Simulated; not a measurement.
# LuP: a single-point run

Aim: a sound single-point run of LuP. The structure is shown as the input types it. The cell is built on a prototype (zincblende) and needn't be the phase found in nature.

Computed with an electronic-structure code (density functional or hybrid calculation with the settings of its input, plane waves (as first typed), unless a step's input says otherwise).

7 further runs of the same task are left out: 5 for a known fault of the program, 2 that didn't finish.

**1. The starting structure**

The structure is cubic, space group F-43m (No. 216). Conventional cell: a = 6.137 Å, b = 6.137 Å, c = 6.137 Å, α = 90.00°, β = 90.00°, γ = 90.00°. Lu (site symmetry -43m) has 4 P at 2.66 Å as nearest neighbours. P (site symmetry -43m) has 4 Lu at 2.66 Å as nearest neighbours.

As a file:

```
CELL_PARAMETERS angstrom
0.00000 3.06875 3.06875
3.06875 0.00000 3.06875
3.06875 3.06875 0.00000
ATOMIC_POSITIONS crystal
Lu 0.00000 0.00000 0.00000
P 0.25000 0.25000 0.25000
```

**2. Running it**

input.yaml reads:

```yaml
crystal:
  lattice:
    - [0.0, 3.068748204, 3.068748204]
    - [3.068748204, 0.0, 3.068748204]
    - [3.068748204, 3.068748204, 0.0]
  atoms:
    - { symbol: Lu, position: [0.0, 0.0, 0.0] }
    - { symbol: P, position: [0.25, 0.25, 0.25] }
kpoints:
  mp_grid: { grid: [6, 6, 6] }
hamiltonian:
  xc: pbe
scf:
  occupations: { method: gaussian, width: 1.5 }
  n_extra_bands: 4
output:
  forces: true
  stress: true
  eigenvalues: true
```

On the command line:

```bash
dft run input.yaml --threads 4 --pin off --max-ram 3686MiB --backend cpu --events-out ev --progress --plain --runs-dir out
```

What happens when this is run?

The program finished normally. That alone doesn't make the input a sound one.

The suspect setting: scf.occupations.method is gaussian; scf.occupations.width is 1.5. A smearing this wide moves electrons out of filled levels into empty ones.

Run again and compare: delete scf.occupations.width (the default then holds) and set scf.occupations.method to fixed.

Timing: of two timed runs behind this (inputs of 2 atoms), the shorter took 0.55 s of wall time and the longer 0.56 s, on 4 threads (processor not recorded). Among them: PBE single point, 0.55 s. The program was a development build.
